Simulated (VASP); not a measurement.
# NaF in VASP: relaxation of the atoms with PBE

Aim: the relaxation of the atoms of NaF with PBE.

Everything below comes from runs of VASP 6.6.1. Logs are shortened: lines on timing, memory, paths and dates and some standing lists are left out, and cuts for length are marked.

### Step 1. The slab as given

The cell holds a slab with vacuum, 8 atoms: a = 3.319 Å, b = 3.319 Å, c = 12.041 Å, α = 90.00°, β = 90.00°, γ = 90.00°.

The cell was built by a generator and needn't be a form met in nature.

### Step 2. Relaxation of the atoms, PBE

INCAR

```
SYSTEM = NaF
ALGO     = Normal         ! electronic algorithm
DIPOL    = 0.5 0.5 0.500
EDIFF    = 1E-7           ! SCF threshold, eV
EDIFFG   = -0.01          ! ionic threshold
ENCUT    = 520            ! plane-wave cutoff, eV
GGA      = PE             ! functional
IBRION   = 2              ! ionic algorithm
IDIPOL   = 3            
ISIF     = 2              ! what is computed and relaxed
ISMEAR   = 0              ! smearing method
KPAR     = 2            
LASPH    = .TRUE.         ! aspherical terms in the spheres
LCHARG   = .FALSE.        ! write CHGCAR
LDIPOL   = .TRUE.       
LREAL    = .FALSE.        ! projectors in reciprocal space
LWAVE    = .FALSE.        ! write WAVECAR
NELM     = 120            ! most SCF steps
NSW      = 90             ! ionic steps
PREC     = Accurate       ! precision mode
SIGMA    = 0.03           ! smearing width, eV
```

KPOINTS

```
k-points
0
G
  8 8 1
  0 0 0
```

POSCAR

```
NaF
1.0
    3.3190602400      0.0000000000      0.0000000000
    0.0000000000      3.3190602400      0.0000000000
    0.0000000000      0.0000000000     12.0407900000
Na F
4 4
Direct
    0.0000000000      0.0000000000      0.2076275700
    0.5000000000      0.5000000000      0.4025425200
    0.0000000000      0.0000000000      0.5974574800
    0.5000000000      0.5000000000      0.7923724300
    0.5000000000      0.5000000000      0.2076275700
    0.0000000000      0.0000000000      0.4025425200
    0.5000000000      0.5000000000      0.5974574800
    0.0000000000      0.0000000000      0.7923724300
```

Potentials or basis: VASP PAW PBE potentials, release 64 (Na_pv, F).

Command:

```console
> cat potpaw_PBE.64/Na_pv/POTCAR potpaw_PBE.64/F/POTCAR > POTCAR
> mpirun -np 2 vasp_std > vasp.out
```

OUTCAR:

```text
SYSTEM = NaF
   EDIFF = 1E-7
   EDIFFG = -0.01
   ENCUT = 520
   GGA = PE
   IBRION = 2
   ISIF = 2
   ISMEAR = 0
   LASPH = .TRUE.
   LREAL = .FALSE.
   NELM = 120
   NSW = 90
   PREC = Accurate

 ion  position               nearest neighbor table
   1  0.000  0.000  0.208-   6 2.35   5 2.35   5 2.35   5 2.35   5 2.35
   2  0.500  0.500  0.403-   5 2.35   6 2.35   6 2.35   6 2.35   6 2.35   7 2.35
   3  0.000  0.000  0.597-   8 2.35   7 2.35   7 2.35   7 2.35   7 2.35   6 2.35
   4  0.500  0.500  0.792-   7 2.35   8 2.35   8 2.35   8 2.35   8 2.35
   5  0.500  0.500  0.208-   2 2.35   1 2.35   1 2.35   1 2.35   1 2.35
   6  0.000  0.000  0.403-   1 2.35   2 2.35   2 2.35   2 2.35   2 2.35   3 2.35
   7  0.500  0.500  0.597-   4 2.35   3 2.35   3 2.35   3 2.35   3 2.35   2 2.35
   8  0.000  0.000  0.792-   3 2.35   4 2.35   4 2.35   4 2.35   4 2.35

  LATTYP: Found a simple tetragonal cell.
 ALAT       =     3.3190602400
 C/A-ratio  =     3.6277708536

  Lattice vectors:

 A1 = (   3.3190602400,   0.0000000000,   0.0000000000)
 A2 = (   0.0000000000,   3.3190602400,   0.0000000000)
 A3 = (   0.0000000000,   0.0000000000,  12.0407900000)

Analysis of symmetry for initial positions (statically):
=====================================================================
 Subroutine PRICEL returns:
 Original cell was already a primitive cell.

 Routine SETGRP: Setting up the symmetry group for a
 simple tetragonal supercell.

 Subroutine GETGRP returns: Found 16 space group operations
 (whereof  8 operations were pure point group operations)
 out of a pool of 16 trial point group operations.

The static configuration has the point symmetry C_4v.
 The point group associated with its full space group is D_4h.

Analysis of symmetry for dynamics (positions and initial velocities):
=====================================================================
 Subroutine PRICEL returns:
 Original cell was already a primitive cell.

 Routine SETGRP: Setting up the symmetry group for a
 simple tetragonal supercell.

 Subroutine GETGRP returns: Found 16 space group operations
 (whereof  8 operations were pure point group operations)
 out of a pool of 16 trial point group operations.

The dynamic configuration has the point symmetry C_4v.
 The point group associated with its full space group is D_4h.

 Subroutine INISYM returns: Found 16 space group operations
 (whereof  8 operations are pure point group operations),
 and found     1 'primitive' translations

----------------------------------------------------------------------------------------

                                     Primitive cell

  volume of cell :     132.6433

  direct lattice vectors                    reciprocal lattice vectors
     3.319060240  0.000000000  0.000000000     0.301290103  0.000000000  0.000000000
     0.000000000  3.319060240  0.000000000     0.000000000  0.301290103  0.000000000
     0.000000000  0.000000000 12.040790000     0.000000000  0.000000000  0.083051029

  length of vectors
     3.319060240  3.319060240 12.040790000     0.301290103  0.301290103  0.083051029

  position of ions in fractional coordinates (direct lattice)
     0.000000000  0.000000000  0.207627570
     0.500000000  0.500000000  0.402542520
     0.000000000  0.000000000  0.597457480
     0.500000000  0.500000000  0.792372430
     0.500000000  0.500000000  0.207627570
     0.000000000  0.000000000  0.402542520
     0.500000000  0.500000000  0.597457480
     0.000000000  0.000000000  0.792372430

  ion indices of the primitive-cell ions
   primitive index   ion index
                 1           1
                 2           2
                 3           3
                 4           4
                 5           5
                 6           6
                 7           7
                 8           8

----------------------------------------------------------------------------------------

 KPOINTS: k-points

Automatic generation of k-mesh.
 Grid dimensions read from file:
 generate k-points for:    8    8    1

 Generating k-lattice:

  Cartesian coordinates                     Fractional coordinates (reciprocal lattice)
     0.037661263  0.000000000  0.000000000     0.125000000  0.000000000  0.000000000
     0.000000000  0.037661263  0.000000000     0.000000000  0.125000000  0.000000000
     0.000000000  0.000000000  0.083051029     0.000000000  0.000000000  1.000000000

  Length of vectors
     0.037661263  0.037661263  0.083051029

  Shift w.r.t. Gamma in fractional coordinates (k-lattice)
     0.000000000  0.000000000  0.000000000

 Subroutine IBZKPT returns following result:
 ===========================================

 Found     15 irreducible k-points:

 Following reciprocal coordinates:
            Coordinates               Weight
  0.000000  0.000000  0.000000      1.000000
  0.125000  0.000000  0.000000      4.000000
  0.250000  0.000000  0.000000      4.000000
  0.375000  0.000000  0.000000      4.000000
  0.500000  0.000000  0.000000      2.000000
  0.125000  0.125000  0.000000      4.000000
  0.250000  0.125000  0.000000      8.000000
  0.375000  0.125000  0.000000      8.000000
  0.500000  0.125000  0.000000      4.000000
  0.250000  0.250000  0.000000      4.000000
  0.375000  0.250000  0.000000      8.000000
  0.500000  0.250000  0.000000      4.000000
  0.375000  0.375000  0.000000      4.000000
  0.500000  0.375000  0.000000      4.000000
  0.500000  0.500000  0.000000      1.000000
   k-points           NKPTS =     15   k-points in BZ     NKDIM =     15   number of bands    NBANDS=     33
   number of dos      NEDOS =    301   number of ions     NIONS =      8
   total plane-waves  NPLWV =  70560
   dimension x,y,z NGX =    28 NGY =   28 NGZ =   90
   dimension x,y,z NGXF=    56 NGYF=   56 NGZF=  180
   ions per type =               4   4
   NGX,Y,Z   is equivalent  to a cutoff of  14.02, 14.02, 12.43 a.u.
   NGXF,Y,Z  is equivalent  to a cutoff of  28.05, 28.05, 24.85 a.u.
 SYSTEM =  NaF
   PREC   = accura    normal or accurate (medium, high low for compatibility)
   ISTART =      0    job   : 0-new  1-cont  2-samecut
   ICHARG =      2    charge: 1-file 2-atom 10-const
   ISPIN  =      1    spin polarized calculation?
   LNONCOLLINEAR =      F non collinear calculations
   LSORBIT =      F    spin-orbit coupling
   LASPH  =      T    aspherical Exc in radial PAW
   ENCUT  =  520.0 eV  38.22 Ry    6.18 a.u.   6.17  6.17 22.39*2*pi/ulx,y,z
   NELM   =    120;   NELMIN=  2; NELMDL= -5     # of ELM steps
   EDIFF  = 0.1E-06   stopping-criterion for ELM
   LREAL  =      F    real-space projection
   EDIFFG = -.1E-01   stopping-criterion for IOM
   NSW    =     90    number of steps for IOM
   IBRION =      2    ionic relax: 0-MD 1-quasi-New 2-CG
   NFREE  =      1    steps in history (QN), initial steepest desc. (CG)
   ISIF   =      2    stress and relaxation
   ISYM   =      2    0-nonsym 1-usesym 2-fastsym
   POTIM  = 0.5000    time-step for ionic-motion
   TEBEG  =    0.0;   TEEND  =   0.0 temperature during run
   PSTRESS=    0.0 pullay stress
   NELECT =      56.0000    total number of electrons
   NUPDOWN=      -1.0000    fix difference up-down
   EMIN   =  10.00;   EMAX   =-10.00  energy-range for DOS
   EFERMI =   0.00;   METHOD = LEGACY
   ISMEAR =     0;   SIGMA  =   0.03  broadening in eV -4-tet -1-fermi 0-gaus
   EFERMI_NEDOS =   21; number of points for ismear=-14 and -15
   IALGO  =     38    algorithm
   IMIX   =      4    mixing-type and parameters
     AMIX     =   0.40;   BMIX     =  1.00
     AMIX_MAG =   1.60;   BMIX_MAG =  1.00
  volume/ion in A,a.u.               =      16.58       111.89
  Fermi-wavevector in a.u.,A,eV,Ry     =   1.228125  2.320819 20.521531  1.508290
  Thomas-Fermi vector in A             =   2.363062
   LORBIT       =      0    0 simple, 1 ext, 2 COOP (PROOUT), +10 PAW based schemes
   GGA     = PE    functional components
   LHFCALC =     F    Hartree Fock is set to
   AEXX    =    0.0000 exact exchange contribution
   IVDW    =     0    specifies the selected vdW correction
   LEPSILON=     F    determine dielectric tensor
   LRPA    =     F    only Hartree local field effects (RPA)
 conjugate gradient relaxation of ions
 non-spin polarized calculation
 Gauss-broadening in eV      SIGMA  =   0.03
  energy-cutoff  :      520.00
  volume of cell :      132.64
 maximum number of plane-waves:      3608
 NGX is ok and might be reduce to    28
   NGX = 13   NGY = 13   NGZ = 45

--------------------------------------- Ionic step        1  -------------------------------------------

 number of electron      56.0000043 magnetization

 Free energy of the ion-electron system (eV)
  ---------------------------------------------------
  ext. energy  EPLUGINS =         0.00000000
  ---------------------------------------------------
  free energy    TOTEN  =       -33.91199544 eV

  energy without entropy =      -33.91199544  energy(sigma->0) =      -33.91199544

------------------------ aborting loop because EDIFF is reached ----------------------------------------

  FORCE on cell =-STRESS in cart. coord.  units (eV):
  Direction    XX          YY          ZZ          XY          YZ          ZX
  --------------------------------------------------------------------------------------
  -------------------------------------------------------------------------------------
  Total       -1.0939474     -1.0939474     -0.1328182      0.0000000     -0.0000000      0.0000000
  in kB      -13.2136189    -13.2136189     -1.6042907      0.0000000     -0.0000000      0.0000000
  external PRESSURE =      -9.3438428 kB  Pullay stress =       0.0000000 kB
[... 149 lines left out ...]
  FREE ENERGIE OF THE ION-ELECTRON SYSTEM (eV)
  ---------------------------------------------------
  free  energy   TOTEN  =       -33.9140728424 eV

  energy  without entropy=      -33.9140728424  energy(sigma->0) =      -33.91407284

 dipolmoment           0.000000      0.000000     -0.000000 electrons x Angstroem

--------------------------------------- Ionic step        5  -------------------------------------------

 number of electron      56.0000035 magnetization

 dipolmoment           0.000000      0.000000      0.000000 electrons x Angstroem

 Free energy of the ion-electron system (eV)
  ---------------------------------------------------
  ext. energy  EPLUGINS =         0.00000000
  ---------------------------------------------------
  free energy    TOTEN  =       -33.91415339 eV

  energy without entropy =      -33.91415339  energy(sigma->0) =      -33.91415339

 E-fermi :  -2.9994     XC(G=0):  -7.5646

 val. band max:       -3.1987635375   @ k =   0.0000   0.0000   0.0000
 cond. band min:       2.0555463750   @ k =   0.0000   0.0000   0.0000
 fundamental gap:      5.2543099125
 Fermi energy:        -2.9994312578

 k-point     1 :       0.0000    0.0000    0.0000
  band No.  band energies     occupation
      1     -22.8344      2.00000
      2     -22.8304      2.00000
      3     -22.6240      2.00000
      4     -22.6240      2.00000
      5     -22.6239      2.00000
      6     -22.6239      2.00000
[... 529 lines left out ...]
     32       8.6328      0.00000
     33       9.5941      0.00000

------------------------ aborting loop because EDIFF is reached ----------------------------------------

 vacuum level on the upper side and lower side of the slab       (xc-potential included)        -1.780        -1.780

  FORCE on cell =-STRESS in cart. coord.  units (eV):
  Direction    XX          YY          ZZ          XY          YZ          ZX
  --------------------------------------------------------------------------------------
  -------------------------------------------------------------------------------------
  Total       -1.1009511     -1.1009511     -0.1751342      0.0000000      0.0000000      0.0000000
  in kB      -13.2982158    -13.2982158     -2.1154188      0.0000000      0.0000000      0.0000000
  external PRESSURE =      -9.5706168 kB  Pullay stress =       0.0000000 kB
[... 23 lines left out ...]
  FREE ENERGIE OF THE ION-ELECTRON SYSTEM (eV)
  ---------------------------------------------------
  free  energy   TOTEN  =       -33.9141533912 eV

  energy  without entropy=      -33.9141533912  energy(sigma->0) =      -33.91415339

 reached required accuracy - stopping structural energy minimisation

 vacuum level on the upper side and lower side of the slab         1.800         1.800
```

Wall time 3.4 min (2 MPI ranks of Intel Xeon Platinum 8175M at 2.50GHz (Skylake/Cascade Lake), shared host); peak memory 0.26 GiB.

What came out:

```
Free energy                  : -33.9142 eV
Energy gained by relaxing    : 0.3 meV/atom
Ionic steps                  : 5
Largest force after relaxing : 0.009 eV/Å
Band gap on the k mesh       : 5.25 eV, direct
```

Forces on the atoms (eV/Å):
```
Na   0.000  0.000 -0.009
Na   0.000  0.000  0.003
Na   0.000  0.000 -0.003
Na   0.000  0.000  0.009
F    0.000  0.000 -0.006
F    0.000  0.000 -0.009
F    0.000  0.000  0.009
F    0.000  0.000  0.006
```

The path:
| step | energy change (eV) | largest force (eV/Å) | pressure (GPa) |
| --- | --- | --- | --- |
| 1 | 0.0000 | 0.0909 | -0.93 |
| 2 | -0.0011 | 0.0626 | -0.94 |
| 3 | -0.0020 | 0.0243 | -0.94 |
| 4 | -0.0021 | 0.0156 | -0.94 |
| 5 | -0.0022 | 0.0094 | -0.96 |

Final structure:
```cif
data_structure
_symmetry_space_group_name_H-M 'P 1'
_symmetry_Int_Tables_number 1
_cell_length_a 3.3191
_cell_length_b 3.3191
_cell_length_c 12.0408
_cell_angle_alpha 90.000
_cell_angle_beta 90.000
_cell_angle_gamma 90.000
_cell_volume 132.64
loop_
_atom_site_label
_atom_site_type_symbol
_atom_site_fract_x
_atom_site_fract_y
_atom_site_fract_z
_atom_site_occupancy
Na1 Na 0.00000 0.00000 0.20842 1
Na2 Na 0.50000 0.50000 0.40207 1
Na3 Na 0.00000 0.00000 0.59793 1
Na4 Na 0.50000 0.50000 0.79158 1
F1 F 0.50000 0.50000 0.20631 1
F2 F 0.00000 0.00000 0.40261 1
F3 F 0.50000 0.50000 0.59739 1
F4 F 0.00000 0.00000 0.79369 1
```

PBE gaps usually lie below the measured ones, often by a third to a half.
